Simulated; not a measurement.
A relaxation of cell and atoms of BP built on the h-MgO prototype with a plane-wave code, at the level PBEsol. It starts from a supercell of the PBEsol minimum, slightly strained and with each coordinate displaced at random by about 0.06 Å.

```yaml
crystal:
  lattice:
    - [6.4771324642, -0.0128900473, 0.0058133894]
    - [-3.2497293405, 5.5346408969, -0.0428148852]
    - [0.0076318695, -0.0604968733, 8.3237128013]
  atoms:
    - { symbol: B, position: [0.1674256288, 0.3291214257, 0.2486202806] }
    - { symbol: B, position: [0.3302535525, 0.1646708471, 0.7484578984] }
    - { symbol: P, position: [0.329547651, 0.1625978429, 0.2467401009] }
    - { symbol: P, position: [0.1766011265, 0.3324018009, 0.7527832248] }
    - { symbol: B, position: [0.1685866927, 0.8447379852, 0.2495946571] }
    - { symbol: B, position: [0.3265385881, 0.6772162861, 0.7523493893] }
    - { symbol: P, position: [0.3422889178, 0.6724240913, 0.2521632004] }
    - { symbol: P, position: [0.1606561545, 0.8169216341, 0.7415851755] }
    - { symbol: B, position: [0.6777843692, 0.3358529429, 0.2414976518] }
    - { symbol: B, position: [0.8325725929, 0.1637307919, 0.7483504974] }
    - { symbol: P, position: [0.8402581505, 0.1725358186, 0.2524632281] }
    - { symbol: P, position: [0.6827754599, 0.3371781838, 0.7550341483] }
    - { symbol: B, position: [0.6604563938, 0.814421583, 0.2501187647] }
    - { symbol: B, position: [0.8459170522, 0.6735624876, 0.7420572827] }
    - { symbol: P, position: [0.8277449173, 0.6649063266, 0.238287045] }
    - { symbol: P, position: [0.6723407836, 0.8364323054, 0.7511428218] }
kpoints:
  mp_grid: { grid: [6, 6, 2] }
hamiltonian:
  xc: pbesol
scf:
  occupations: { method: fermi_dirac, width: 0.05 }
relax:
  f_tol: 0.01
  cell: {}
  max_steps: 120
```

Of the 25 recorded frames of the trajectory, 10 are shown, each with fractional positions and then forces in eV/Å along x, y and z. The last, and any step after a large change of cell, is solved on a basis re-selected at its cell; pressure is positive in compression.

Step 1: energy 0.0 meV/atom from step 1, largest force component 4.206 eV/Å, pressure -0.15 GPa; a = 6.477 Å, b = 6.418 Å, c = 8.324 Å, α = 90.77°, β = 89.90°, γ = 120.53°
```
B  0.1674 0.3291 0.2486    -0.059   1.147  -0.014
B  0.3303 0.1647 0.7485     2.103  -0.352   0.009
P  0.3295 0.1626 0.2467     1.209   2.117  -0.052
P  0.1766 0.3324 0.7528    -1.803   0.716  -0.070
B  0.1686 0.8447 0.2496     0.469  -2.548  -0.087
B  0.3265 0.6772 0.7523     4.206  -2.303   0.032
P  0.3423 0.6724 0.2522    -2.026  -1.093  -0.048
P  0.1607 0.8169 0.7416    -1.013   3.932  -0.077
B  0.6778 0.3359 0.2415    -1.309  -0.811   0.202
B  0.8326 0.1637 0.7484     1.564   0.711   0.032
P  0.8403 0.1725 0.2525     0.041  -1.895  -0.043
P  0.6828 0.3372 0.7550    -2.254  -0.318  -0.159
B  0.6605 0.8144 0.2501    -0.359   3.057  -0.037
B  0.8459 0.6736 0.7421    -2.080  -1.438   0.271
P  0.8277 0.6649 0.2383     2.025   0.031   0.092
P  0.6723 0.8364 0.7511    -0.714  -0.953  -0.053
```

Step 2: energy -54.6 meV/atom from step 1, largest force component 2.051 eV/Å, pressure -0.13 GPa; a = 6.402 Å, b = 6.396 Å, c = 8.358 Å, α = 90.78°, β = 89.96°, γ = 119.58°
```
B  0.1655 0.3322 0.2490     0.086   0.518   0.027
B  0.3347 0.1643 0.7470     1.129  -0.299   0.012
P  0.3320 0.1655 0.2515     0.618   1.307  -0.025
P  0.1745 0.3318 0.7462    -1.028   0.427  -0.023
B  0.1688 0.8431 0.2490     0.253  -1.584   0.009
B  0.3339 0.6705 0.7439     2.005  -1.166   0.117
P  0.3364 0.6692 0.2502    -1.126  -0.483  -0.026
P  0.1668 0.8237 0.7451    -0.536   2.051   0.003
B  0.6733 0.3369 0.2527    -0.740  -0.527  -0.109
B  0.8354 0.1638 0.7459     0.855   0.530   0.034
P  0.8358 0.1680 0.2513    -0.063  -0.972  -0.048
P  0.6761 0.3343 0.7509    -1.083  -0.124  -0.067
B  0.6611 0.8236 0.2459    -0.009   1.655   0.115
B  0.8431 0.6689 0.7481    -1.033  -0.684  -0.022
P  0.8312 0.6667 0.2463     0.973   0.089   0.041
P  0.6731 0.8360 0.7480    -0.303  -0.737  -0.036
```

Step 3: energy -75.4 meV/atom from step 1, largest force component 0.013 eV/Å, pressure +0.02 GPa; a = 6.401 Å, b = 6.401 Å, c = 8.499 Å, α = 90.58°, β = 89.41°, γ = 120.01°
```
B  0.1655 0.3348 0.2488     0.004  -0.008  -0.004
B  0.3398 0.1651 0.7478    -0.002   0.001  -0.001
P  0.3322 0.1682 0.2490    -0.008   0.003  -0.004
P  0.1731 0.3317 0.7475     0.001   0.001   0.005
B  0.1655 0.8349 0.2487     0.006  -0.005  -0.002
B  0.3396 0.6651 0.7477     0.013  -0.003   0.001
P  0.3322 0.6681 0.2486    -0.003   0.006   0.000
P  0.1730 0.8317 0.7479    -0.001   0.003   0.000
B  0.6655 0.3348 0.2488     0.004  -0.005  -0.005
B  0.8398 0.1650 0.7476    -0.007  -0.001   0.006
P  0.8322 0.1680 0.2483    -0.005   0.011   0.005
P  0.6731 0.3317 0.7478     0.003   0.000   0.000
B  0.6655 0.8347 0.2485     0.003  -0.006   0.006
B  0.8397 0.6651 0.7479    -0.007  -0.001  -0.005
P  0.8322 0.6681 0.2487    -0.007   0.006   0.000
P  0.6729 0.8317 0.7478     0.008  -0.003  -0.001
```

**Question.** Estimate where the relaxation ends.

**Answer.** The middle of the trajectory is left out here.
Step 4: energy -75.4 meV/atom from step 1, largest force component 0.010 eV/Å, pressure +0.03 GPa; a = 6.401 Å, b = 6.400 Å, c = 8.495 Å, α = 91.18°, β = 89.30°, γ = 120.01°
```
B  0.1654 0.3352 0.2487     0.003  -0.006  -0.003
B  0.3399 0.1647 0.7478    -0.002   0.001  -0.001
P  0.3321 0.1686 0.2489    -0.007   0.004  -0.003
P  0.1732 0.3313 0.7475     0.001   0.000   0.003
B  0.1654 0.8352 0.2487     0.004  -0.005  -0.001
B  0.3397 0.6647 0.7477     0.010  -0.002   0.001
P  0.3321 0.6685 0.2486    -0.002   0.005   0.000
P  0.1731 0.8313 0.7478    -0.001   0.002   0.000
B  0.6654 0.3352 0.2488     0.003  -0.003  -0.004
B  0.8399 0.1646 0.7476    -0.005  -0.001   0.005
P  0.8321 0.1685 0.2484    -0.004   0.008   0.004
P  0.6732 0.3313 0.7478     0.002  -0.001   0.000
B  0.6654 0.8352 0.2485     0.002  -0.005   0.005
B  0.8398 0.6647 0.7479    -0.005   0.000  -0.004
P  0.8321 0.6685 0.2487    -0.006   0.005   0.000
P  0.6731 0.8313 0.7478     0.006  -0.002  -0.001
```

Step 5: energy -75.4 meV/atom from step 1, largest force component 0.004 eV/Å, pressure -0.01 GPa; a = 6.401 Å, b = 6.401 Å, c = 8.496 Å, α = 91.25°, β = 89.27°, γ = 120.00°
```
B  0.1644 0.3358 0.2482     0.000   0.000   0.001
B  0.3409 0.1641 0.7482     0.001  -0.001   0.000
P  0.3310 0.1691 0.2483    -0.001   0.001   0.000
P  0.1742 0.3307 0.7481     0.000   0.000   0.001
B  0.1643 0.8358 0.2482     0.001  -0.001   0.001
B  0.3408 0.6641 0.7482     0.002  -0.001  -0.001
P  0.3310 0.6691 0.2482    -0.002   0.001   0.001
P  0.1742 0.8307 0.7482     0.002   0.000   0.000
B  0.6644 0.3358 0.2482    -0.001   0.000   0.002
B  0.8409 0.1641 0.7482     0.000   0.000  -0.003
P  0.8310 0.1691 0.2482    -0.002   0.000   0.002
P  0.6742 0.3307 0.7482     0.001  -0.001  -0.001
B  0.6643 0.8358 0.2484    -0.001   0.002  -0.004
B  0.8408 0.6641 0.7481     0.002  -0.001   0.003
P  0.8310 0.6691 0.2482    -0.001   0.001   0.000
P  0.6742 0.8307 0.7482     0.001   0.000  -0.001
```

Step 21: energy -90.8 meV/atom from step 1, largest force component 0.012 eV/Å, pressure -0.01 GPa; a = 6.403 Å, b = 6.403 Å, c = 7.351 Å, α = 90.03°, β = 90.11°, γ = 120.00°
```
B  0.0021 0.2504 0.2482    -0.002   0.003   0.007
B  0.5031 0.2494 0.7480     0.000   0.000  -0.001
P  0.1687 0.0837 0.2484     0.004   0.001  -0.002
P  0.3364 0.4161 0.7481    -0.001  -0.002   0.001
B  0.0021 0.7504 0.2484    -0.002   0.002   0.000
B  0.5031 0.7494 0.7479    -0.001   0.001   0.001
P  0.1688 0.5838 0.2486     0.003  -0.003  -0.003
P  0.3365 0.9161 0.7478    -0.001   0.002   0.003
B  0.5021 0.2504 0.2482    -0.002   0.002   0.008
B  0.0031 0.2494 0.7484     0.003  -0.001  -0.012
P  0.6688 0.0838 0.2485     0.003  -0.007  -0.002
P  0.8364 0.4161 0.7479    -0.003   0.001   0.002
B  0.5021 0.7504 0.2488    -0.002   0.003  -0.011
B  0.0031 0.7494 0.7476     0.001  -0.002   0.011
P  0.6688 0.5838 0.2486     0.003  -0.003  -0.004
P  0.8365 0.9161 0.7479    -0.002   0.002   0.003
```

Step 22: energy -90.8 meV/atom from step 1, largest force component 0.001 eV/Å, pressure 0.00 GPa; a = 6.403 Å, b = 6.403 Å, c = 7.347 Å, α = 90.03°, β = 90.02°, γ = 120.00°
```
B  0.0023 0.2502 0.2483     0.000   0.000   0.000
B  0.5029 0.2497 0.7481     0.000   0.000   0.000
P  0.1690 0.0835 0.2482     0.000   0.000   0.000
P  0.3362 0.4163 0.7482     0.000   0.000   0.000
B  0.0023 0.7502 0.2483     0.000   0.000   0.000
B  0.5029 0.7497 0.7481     0.000   0.000   0.000
P  0.1690 0.5835 0.2483     0.000   0.000   0.000
P  0.3362 0.9163 0.7481     0.000   0.000   0.000
B  0.5023 0.2502 0.2483     0.000   0.000   0.000
B  0.0029 0.2497 0.7482     0.000   0.000   0.000
P  0.6690 0.0835 0.2483     0.000   0.000   0.000
P  0.8362 0.4163 0.7481     0.000   0.000   0.000
B  0.5023 0.7502 0.2483     0.000   0.000  -0.001
B  0.0029 0.7497 0.7481     0.000   0.000   0.001
P  0.6690 0.5835 0.2483     0.000   0.000   0.000
P  0.8362 0.9163 0.7481     0.000   0.000   0.000
```

Step 23: energy -90.3 meV/atom from step 1, largest force component 0.001 eV/Å, pressure -0.04 GPa; a = 6.403 Å, b = 6.403 Å, c = 7.347 Å, α = 90.03°, β = 90.02°, γ = 120.00°
```
B  0.0023 0.2502 0.2483     0.000   0.000   0.000
B  0.5029 0.2497 0.7481     0.000   0.000   0.000
P  0.1690 0.0835 0.2482     0.000   0.000   0.000
P  0.3362 0.4163 0.7482     0.000   0.000   0.000
B  0.0023 0.7502 0.2483     0.000   0.000   0.000
B  0.5029 0.7497 0.7481     0.000   0.000   0.000
P  0.1690 0.5835 0.2483     0.000   0.000   0.000
P  0.3362 0.9163 0.7481     0.000   0.000   0.000
B  0.5023 0.2502 0.2483     0.000   0.000   0.000
B  0.0029 0.2497 0.7482     0.000   0.000   0.000
P  0.6690 0.0835 0.2483     0.000   0.000   0.000
P  0.8362 0.4163 0.7481     0.000   0.000   0.000
B  0.5023 0.7502 0.2483     0.000   0.000  -0.001
B  0.0029 0.7497 0.7481     0.000   0.000   0.001
P  0.6690 0.5835 0.2483     0.000   0.000   0.000
P  0.8362 0.9163 0.7481     0.000   0.000   0.000
```

Step 24: energy -90.4 meV/atom from step 1, largest force component 0.000 eV/Å, pressure 0.00 GPa; a = 6.402 Å, b = 6.402 Å, c = 7.312 Å, α = 90.01°, β = 90.01°, γ = 120.00°
```
B  0.0025 0.2501 0.2482     0.000   0.000   0.000
B  0.5027 0.2498 0.7482     0.000   0.000   0.000
P  0.1692 0.0834 0.2482     0.000   0.000   0.000
P  0.3361 0.4164 0.7482     0.000   0.000   0.000
B  0.0025 0.7501 0.2482     0.000   0.000   0.000
B  0.5027 0.7498 0.7482     0.000   0.000   0.000
P  0.1692 0.5834 0.2482     0.000   0.000   0.000
P  0.3361 0.9164 0.7482     0.000   0.000   0.000
B  0.5025 0.2501 0.2482     0.000   0.000   0.000
B  0.0027 0.2498 0.7482     0.000   0.000   0.000
P  0.6692 0.0834 0.2482     0.000   0.000   0.000
P  0.8361 0.4164 0.7482     0.000   0.000   0.000
B  0.5025 0.7501 0.2482     0.000   0.000   0.000
B  0.0027 0.7498 0.7482     0.000   0.000   0.000
P  0.6692 0.5834 0.2482     0.000   0.000   0.000
P  0.8361 0.9164 0.7482     0.000   0.000   0.000
```

Step 25: energy -90.4 meV/atom from step 1, largest force component 0.000 eV/Å, pressure 0.00 GPa; a = 6.402 Å, b = 6.402 Å, c = 7.312 Å, α = 90.01°, β = 90.01°, γ = 120.00°
```
B  0.0025 0.2501 0.2482     0.000   0.000   0.000
B  0.5027 0.2498 0.7482     0.000   0.000   0.000
P  0.1692 0.0834 0.2482     0.000   0.000   0.000
P  0.3361 0.4164 0.7482     0.000   0.000   0.000
B  0.0025 0.7501 0.2482     0.000   0.000   0.000
B  0.5027 0.7498 0.7482     0.000   0.000   0.000
P  0.1692 0.5834 0.2482     0.000   0.000   0.000
P  0.3361 0.9164 0.7482     0.000   0.000   0.000
B  0.5025 0.2501 0.2482     0.000   0.000   0.000
B  0.0027 0.2498 0.7482     0.000   0.000   0.000
P  0.6692 0.0834 0.2482     0.000   0.000   0.000
P  0.8361 0.4164 0.7482     0.000   0.000   0.000
B  0.5025 0.7501 0.2482     0.000   0.000   0.000
B  0.0027 0.7498 0.7482     0.000   0.000   0.000
P  0.6692 0.5834 0.2482     0.000   0.000   0.000
P  0.8361 0.9164 0.7482     0.000   0.000   0.000
```

The walk took 23 steps and changed the volume by -12.9 %. The last SCF, on a fresh basis, lies 90.4 meV an atom below the first. Final cell: it is hexagonal, P6_3/mmc (No. 194); conventional cell a = 3.201 Å, c = 7.312 Å, 16.22 Å³ an atom. B has 3 P at 1.85 Å; P has 3 B at 1.85 Å.

**Question.** What wall time did it need on 1 × NVIDIA H100 80GB HBM3 with 2 threads of AMD EPYC 7R13 Processor (Zen 3) (shared host), load about 2.9 per core, and what peak of host memory did it reach?

**Answer.** About 91 s, with a peak of 1.4 GiB.

No spin polarisation and no zero-point or thermal motion; the cell was built from a prototype and may be hypothetical.
